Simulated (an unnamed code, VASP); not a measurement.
# One calculation of ZrS2, two programs

```xyz
6
Lattice="3.5414 0.0000 0.0000 -1.7707 3.0670 0.0000 0.0000 0.0000 23.8028" Properties=species:S:1:pos:R:3 pbc="T T T"
Zr    0.0000    0.0000    6.0757
Zr    0.0000    6.1339   12.5171
S     0.0000    2.0446    7.6514
S     0.0000    2.0446    4.5000
S     0.0000    4.0893   14.0928
S     0.0000    4.0893   10.9414
```

Alike in both runs: task single point; functional PBE; dispersion D3(BJ); k mesh 9 × 9 × 1; occupations gaussian, width 0.05 eV; no spin polarisation.

|  | VASP | unnamed code |
| --- | --- | --- |
| version | VASP 6.6.1 | unnamed code |
| potentials or method | VASP PAW PBE potentials, release 64 (Zr_sv, S) | scalar-relativistic, plane waves, PAW |
| plane-wave cutoff (eV) | 520 | 420 |
| valence electrons in the cell | 48 | 48 |

```tsv
	VASP	unnamed code	unnamed code less VASP
gap on the k mesh at the Fermi level (eV)	0.81	0.80	-0.009
least direct gap on the mesh (eV)	1.10	1.09	-0.012
rms of the force components (eV/Å)	0.028	0.029	+0.0004
```

With one functional, cell and mesh, what is left measures potentials, basis and numerics.

Cost of the runs:

|  | VASP | unnamed code |
| --- | --- | --- |
| wall time | not given | 11 s |
| run on | 1 core | 1 thread |
| processor | Intel Xeon Platinum 8488C (Sapphire Rapids) | Arm Neoverse V1 |
| launch command | `mpirun -np 1 vasp_std > vasp.out` | `dft run input.yaml --threads 1 --pin off --max-ram 3072MiB --backend cpu --events-out ev --progress --plain --runs-dir out` |

Each run was timed once on a shared host, so it is rough. A time includes anything else that the run computed. The unnamed code was a development build. These times show the scale of the cost.
